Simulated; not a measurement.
## Is this Al₄Ni₃Pd stable against decomposition?

Computed with DFT PBE, scalar-relativistic, plane waves, PAW. Settings: cutoff 420 eV, Γ-centred meshes spaced at most about 0.3 Å⁻¹, and about 0.25 Å⁻¹ or finer for metals (2π included), Gaussian smearing. No spin polarisation.

Formation energies are uncorrected and refer to the elements' standard structures at the same level.

All energies are static (0 K, no zero-point motion). The k mesh leaves some 4 meV/atom of noise in the energy of each metallic cell. A magnetic state wasn't ruled out in cells without spin, among them Al4Ni3Pd P4/mmm.

The competitors are the elements and 17 reference phases of this chemical system (from databases or known types, among them Al21Pd8, Al2Ni3, Al2Pd, Al3Ni, Al3Ni2, Al3Ni5, Al3Pd, Al3Pd2), relaxed at the same level; other known phases may be missing.

The candidate was reached from: Ni/Pd ordered on a cell of AlPd.

```
CELL_PARAMETERS angstrom
5.88465 0.00000 0.00000
0.00000 5.88465 0.00000
0.00000 0.00000 2.94624
ATOMIC_POSITIONS crystal
Al 0.25930 0.74070 0.00000
Al 0.25930 0.25930 0.00000
Al 0.74070 0.74070 0.00000
Al 0.74070 0.25930 0.00000
Ni 0.50000 0.00000 0.50000
Ni 0.50000 0.50000 0.50000
Ni 0.00000 0.50000 0.50000
Pd 0.00000 0.00000 0.50000
```

The lowest competing mixture at this composition:

```csv
phase,space group,source,share of atoms,ΔE_f (eV/atom)
AlNi,P4/mmm (No. 123),Materials Project,0.7500,-0.653
AlPd,P2_13 (No. 198),Materials Project,0.2500,-0.901
```

**Question.** What are the hull's energy here, the candidate's formation energy and its margin?

**Answer.** The hull lies at -0.715 eV/atom, the weighted sum of the last column. The candidate has -0.689 eV/atom, which is 26 meV/atom above it. The candidate matches no cell in the subsets of the Crystallography Open Database and the Materials Project at hand. That margin is within the range where metastable phases are often made. Checks: no imaginary mode on a 1×1×4 q mesh.
